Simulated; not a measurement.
Computed with DFT PBE, scalar-relativistic, plane waves, PAW. Settings: cutoff 420 eV, Γ-centred meshes spaced at most about 0.3 Å⁻¹, and about 0.25 Å⁻¹ or finer for metals (2π included), Gaussian smearing. No spin polarisation.

Each guess is relaxed in cell and atoms at zero pressure, on a coarse mesh first where it starts far from rest and then on a converged one. The steps can't lower the symmetry of the start, but it can rise. Energies are static (0 K, no zero-point motion).

Two unrelaxed guesses for Ti3W2:

A.

```cif
data_structure
_symmetry_space_group_name_H-M 'Pm-3m'
_symmetry_Int_Tables_number 221
_cell_length_a 4.5755
_cell_length_b 4.5755
_cell_length_c 4.5755
_cell_angle_alpha 90.000
_cell_angle_beta 90.000
_cell_angle_gamma 90.000
_cell_volume 95.79
loop_
_atom_site_label
_atom_site_type_symbol
_atom_site_symmetry_multiplicity
_atom_site_Wyckoff_symbol
_atom_site_fract_x
_atom_site_fract_y
_atom_site_fract_z
_atom_site_occupancy
Ti1 Ti 3 c 0.00000 0.50000 0.50000 1
W1 W 1 a 0.00000 0.00000 0.00000 1
W2 W 1 b 0.50000 0.50000 0.50000 1
```

B.

```cif
data_structure
_symmetry_space_group_name_H-M 'P-3m1'
_symmetry_Int_Tables_number 164
_cell_length_a 4.1784
_cell_length_b 4.1784
_cell_length_c 5.1535
_cell_angle_alpha 90.000
_cell_angle_beta 90.000
_cell_angle_gamma 120.000
_cell_volume 77.92
loop_
_atom_site_label
_atom_site_type_symbol
_atom_site_symmetry_multiplicity
_atom_site_Wyckoff_symbol
_atom_site_fract_x
_atom_site_fract_y
_atom_site_fract_z
_atom_site_occupancy
Ti1 Ti 1 a 0.00000 0.00000 0.00000 1
Ti2 Ti 2 d 0.33333 0.66667 0.64683 1
W1 W 2 d 0.33333 0.66667 0.16613 1
```

Question: Do they relax into the same structure? If not, which is lower?

Answer: No. B ends lower, by 0.97 eV/atom. A: Pm-3m at 19.2 Å³/atom → Pm-3m at 20.1 Å³/atom; B: P-3m1 at 15.6 Å³/atom → P-3m1 at 18.7 Å³/atom. Counting all near atoms (those within 1.25 times the shortest distance at each site; a plus sign parts nearer from farther groups; a slash parts the counts of unlike sites), the end of A has Ti 2, W 6/12+8 and the end of B has Ti 2+6/6+6, W 11. End of A. Conventional cell: a = 4.650 Å. Ti has 2 W at 2.33 Å, 4 W at 3.29 Å and 8 Ti at 3.29 Å; around W on its first site lie 12 Ti at 3.29 Å; W on its second site has 6 Ti at 2.33 Å. End of B. Conventional cell: a = 4.591 Å, c = 5.116 Å. Around Ti on a site of symmetry -3m lie 6 W at 2.71 Å and 6 Ti at 3.26 Å; around Ti on a site of symmetry 3m lie 1 W at 2.47 Å, 1 W at 2.64 Å, 3 W at 2.96 Å, 3 Ti at 2.97 Å and 3 Ti at 3.26 Å; around W lie 1 Ti at 2.47 Å, 4 Ti at 2.64–2.71 Å, 3 W at 2.89 Å and 3 Ti at 2.96 Å.

Ends held by symmetry can be saddle points. Neither end is the lowest form computed: that has Ti and W ordered on fcc sites, space group R-3m (No. 166) and lies 200 meV/atom below the better end. Even the lowest of the cells shown lies +0.43 eV/atom against the elements. Spin–orbit coupling, which can matter for W, is left out. Some structure types and database cells were kept out of the candidates from the start, so a known form may be missing.
